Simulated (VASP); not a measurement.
Si4HO, 12 atoms in the cell. The cell holds a slab with vacuum, 12 atoms: a = 3.840 Å, b = 3.840 Å, c = 28.192 Å, α = 90.00°, β = 90.00°, γ = 120.00°. 

- Program: VASP 6.6.1
- Task: work function
- Functional: LDA
- Potentials or basis: VASP PAW LDA potentials, release 64 (Si, O, H)
- Cutoff: 400 eV
- k mesh: 8 × 8 × 1
- Occupations: gaussian, width 0.02 eV
- Spin: no spin polarisation
- Further INCAR settings: ALGO = Fast; EDIFF = 1e-06

Potentials or basis: VASP PAW LDA potentials, release 64 (Si, O, H).

Command:

```bash
$ cat potpaw_LDA.64/Si/POTCAR potpaw_LDA.64/O/POTCAR potpaw_LDA.64/H/POTCAR > POTCAR
$ mpirun -np 1 vasp_std > vasp.out
```

Hardware: 1 thread of Intel(R) Xeon(R) Platinum 8559C (Emerald Rapids), with other jobs on the host.

**Question.** Estimate the wall time of this run.

**Answer.** It took 5.9 min on 1 thread of Intel(R) Xeon(R) Platinum 8559C (Emerald Rapids), with other jobs on the host, peak memory 0.41 GiB. Counts: scf iterations 23, k points 34.
